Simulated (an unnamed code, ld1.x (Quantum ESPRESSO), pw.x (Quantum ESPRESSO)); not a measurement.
# From atom to crystal: PAW potential for copper

```
Element                 : Cu
Generator               : ld1.x (Quantum ESPRESSO) 7.5
Type                    : PAW
Functional              : PBE
Relativity              : scalar-relativistic
Frozen core             : [Ar]
Valence charge          : 11
Reference configuration : 3d10 4s0 4p1
Partial waves           : 4s (bound, empty): rcut 1.50, rcutus 1.85 bohr; 4s channel at 0.8 Ry: rcut 1.50, rcutus 1.85 bohr; 4p (bound): rcut 2.60, rcutus 3.50 bohr; 4p channel at 0.9 Ry: rcut 2.60, rcutus 3.50 bohr; 3d (bound): rcut 1.30, rcutus 1.60 bohr; 3d channel at 0.55 Ry: rcut 1.30, rcutus 1.60 bohr
Local potential         : all-electron potential smoothed inside 1.50 bohr (lloc = -2)
Core correction         : Bessel-smoothed model core, default radius (core density twice the valence density)
Augmentation charge     : BG, radius 1.30 bohr
```

Atomic tests: cutoffs needed: 45 Ry and 70 Ry (the cutoffs (Ry, on a coarse ladder) from which the occupation-weighted sum of valence levels, in a spherical-Bessel basis at the reference potential, stays within 10 and 1 mRy of its value at 400 Ry); ghost test: no extra level below or beside the all-electron valence levels (s, p, d, f tested) (spherical-Bessel basis up to 400 Ry, 20 bohr box); configuration tests: 1 of 7 tests not solved or not reliable.

Crystal test: fcc Cu in pw.x 7.5, no spin, 15³ k-points, Fermi–Dirac smearing 0.01 Ry, cutoffs 85/680 Ry. The lattice is a test structure that the element need not adopt, and mesh and smearing are coarse.

pw.x input:

```
&control
  calculation='scf', prefix='x', pseudo_dir='./', outdir='./tmp', tstress=.true., disk_io='none'
/
&system
  ibrav=0, nat=1, ntyp=1, ecutwfc=85, ecutrho=680, nbnd=13,
  occupations='smearing', smearing='fd', degauss=0.01
/
&electrons
  conv_thr=1e-09, mixing_beta=0.4, electron_maxstep=70
/
ATOMIC_SPECIES
Cu 1.0 Cu.UPF
CELL_PARAMETERS angstrom
  0.00000000 1.81727201 1.81727201
  1.81727201 0.00000000 1.81727201
  1.81727201 1.81727201 0.00000000
ATOMIC_POSITIONS crystal
Cu 0.0000 0.0000 0.0000
K_POINTS automatic
15 15 15 0 0 0
```

```bash
pw.x < Cu.scf.in > Cu.scf.out
```

Task: How does the run end?

Result: Failed: no self-consistency to 1e-9 Ry within 70 iterations. The largest radius (3.50 bohr) exceeds half the bond length (2.43 bohr), so the spheres overlap, which is one possible source of error among others. Atomic configuration tests: 1 of 7 tests not solved or not reliable. The log shows:

```
     scf convergence threshold =      1.0E-09
     Exchange-correlation= SLA  PW   PBX  PBC
     number of k points=   120  Fermi-Dirac smearing, width (Ry)=  0.0100
     iteration #  1     ecut=    85.00 Ry     beta= 0.40
     negative rho (up, down):  1.142E+00 0.000E+00
     total energy              =    -220.22737505 Ry
     estimated scf accuracy    <       5.34606759 Ry
     iteration #  2     ecut=    85.00 Ry     beta= 0.40
     negative rho (up, down):  5.929E+01 0.000E+00
     total energy              =     -71.85798040 Ry
     estimated scf accuracy    <     379.29061864 Ry
     iteration #  3     ecut=    85.00 Ry     beta= 0.40
     negative rho (up, down):  3.026E+01 0.000E+00
     total energy              =    -234.81330958 Ry
     estimated scf accuracy    <     595.49600472 Ry
     iteration #  4     ecut=    85.00 Ry     beta= 0.40
     negative rho (up, down):  6.719E+01 0.000E+00
     total energy              =    -105.05548142 Ry
     estimated scf accuracy    <     376.17836883 Ry
     [... 62 iterations left out ...]
     iteration # 67     ecut=    85.00 Ry     beta= 0.40
     negative rho (up, down):  3.594E+01 0.000E+00
     total energy              =    -215.00037408 Ry
     estimated scf accuracy    <      38.51262613 Ry
     iteration # 68     ecut=    85.00 Ry     beta= 0.40
     negative rho (up, down):  2.504E+00 0.000E+00
     total energy              =    -243.13927427 Ry
     estimated scf accuracy    <     125.83363276 Ry
     iteration # 69     ecut=    85.00 Ry     beta= 0.40
     negative rho (up, down):  5.076E+01 0.000E+00
     total energy              =     -38.96539280 Ry
     estimated scf accuracy    <     323.38991595 Ry
     iteration # 70     ecut=    85.00 Ry     beta= 0.40
     negative rho (up, down):  4.046E+01 0.000E+00
     total energy              =    -255.88162694 Ry
     estimated scf accuracy    <     748.60036395 Ry
     convergence NOT achieved after  70 iterations: stopping
     Message from routine punch:
     Nothing written, as per user request (disk_io='none')
```
